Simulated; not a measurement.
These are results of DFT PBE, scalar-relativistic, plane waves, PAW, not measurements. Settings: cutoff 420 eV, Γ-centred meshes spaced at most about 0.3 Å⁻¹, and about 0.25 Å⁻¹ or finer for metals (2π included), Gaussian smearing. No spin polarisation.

Each guess is relaxed in cell and atoms at zero pressure, on a coarse mesh first where it starts far from rest and then on a converged one. The steps can't lower the symmetry of the start, but it can rise. Energies are static (0 K, no zero-point motion).

Two unrelaxed guesses for Zr₂BN₃:

Guess 1.

Space group I4/mmm (No. 139). a = 4.738 Å, b = 4.738 Å, c = 7.257 Å, α = 90.00°, β = 90.00°, γ = 90.00°
| atom | site | symmetry | x | y | z |
| --- | --- | --- | --- | --- | --- |
| Zr | 4e | 4mm | 0.0000 | 0.0000 | 0.2385 |
| B | 2a | 4/mmm | 0.0000 | 0.0000 | 0.0000 |
| N | 4d | -4m2 | 0.0000 | 0.5000 | 0.2500 |
| N | 2b | 4/mmm | 0.5000 | 0.5000 | 0.0000 |

Guess 2.

Space group P-4m2 (No. 115). a = 3.187 Å, b = 3.187 Å, c = 7.033 Å, α = 90.00°, β = 90.00°, γ = 90.00°
| atom | site | symmetry | x | y | z |
| --- | --- | --- | --- | --- | --- |
| Zr | 2g | 2mm. | 0.0000 | 0.5000 | 0.7365 |
| B | 1a | -4m2 | 0.0000 | 0.0000 | 0.0000 |
| N | 1b | -4m2 | 0.5000 | 0.5000 | 0.0000 |
| N | 2g | 2mm. | 0.0000 | 0.5000 | 0.3835 |

**Question.** Which guess leads to the lower structure, and by how much?

**Answer.** Guess 2 ends lower, by 258 meV/atom. Guess 1: I4/mmm at 13.6 Å³/atom → I4/mmm at 15.2 Å³/atom; Guess 2: P-4m2 at 11.9 Å³/atom → P-4m2 at 10.6 Å³/atom. Counting N atoms around B and Zr (those within 1.25 times the shortest such distance or 1.15 times the sum of covalent radii; a plus sign parts nearer from farther groups; the shortest distance is added where it is long for a bond), the end of guess 1 has Zr 5, B 4+8 from 2.8 Å and the end of guess 2 has Zr 7, B 4 from 2.2 Å. End of guess 1. Conventional cell: a = 3.997 Å, c = 11.378 Å. Around Zr lie 1 N at 2.03 Å and 4 N at 2.16 Å; around B lie 4 N at 2.83 Å (long contacts); N on a site of symmetry -4m2 is surrounded by 4 Zr at 2.16 Å; 1 more site not described. End of guess 2. Conventional cell: a = 3.065 Å, c = 6.764 Å. Zr has 5 N at 2.21–2.32 Å, 2 B at 2.51 Å, 2 N at 2.51 Å and 4 Zr at 3.07 Å; B is surrounded by 4 N at 2.17 Å and 4 Zr at 2.51 Å; N on a site of symmetry -4m2 is surrounded by 4 B at 2.17 Å and 4 Zr at 2.51 Å; 1 more site not described.

Cells without such a test can be saddle points. Shaken at random and relaxed again, the end of guess 2 falls into a cell with space group Amm2 (No. 38), 0.63 eV/atom lower and the lowest form computed, so it is a saddle point or a shallow minimum. Some candidate types were left out of the draw beforehand, so a known form may be missing.
